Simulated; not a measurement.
Crystal: RuN.

```
Ru N
1.0
     0.00000    2.44744    2.44744
     2.44744    0.00000    2.44744
     2.44744    2.44744    0.00000
Ru N
1 1
Cartesian
  0.0000 0.0000 0.0000
  1.2237 1.2237 1.2237
```

The cell comes from a database or a generator and needn't be the stable form of this composition.

Program: an electronic-structure code. Alike in all runs: task single point; potentials or basis built-in PAW; cell as given; k mesh 7 × 7 × 7; smearing gaussian 0.05 eV.

Order these runs on this cell by their pressure, lowest first.
A. level r2SCAN+U; spin collinear, random start; U Ru d U = 2 eV; cutoff (eV) 500
B. level LDA+U; spin collinear, ferromagnetic start; U Ru d U = 7 eV; cutoff (eV) 420
C. level LDA+U; spin non-collinear, random start; U Ru d U = 5 eV; cutoff (eV) 420

C (-42.7 GPa), A (-37.6 GPa), B (-20.9 GPa).

Caveats: the magnetic or orbital state may not be the lowest; the PAW data sets come from PBE, with cores solved anew for the run's functional, which leaves a small shift of forces and pressure; the pressure on the cell as given is tens of GPa (some runs); the starting moments weren't kept (some runs).

Wall time of the runs with 2 atoms in the input: r2SCAN+U single point, 6.2 s; LDA+U single point (2 runs), 6 to 70 s each. They ran on 2 threads of Intel Xeon Platinum 8375C (Ice Lake). This isn't a like-for-like benchmark. The hosts were shared, and the program was a development build.
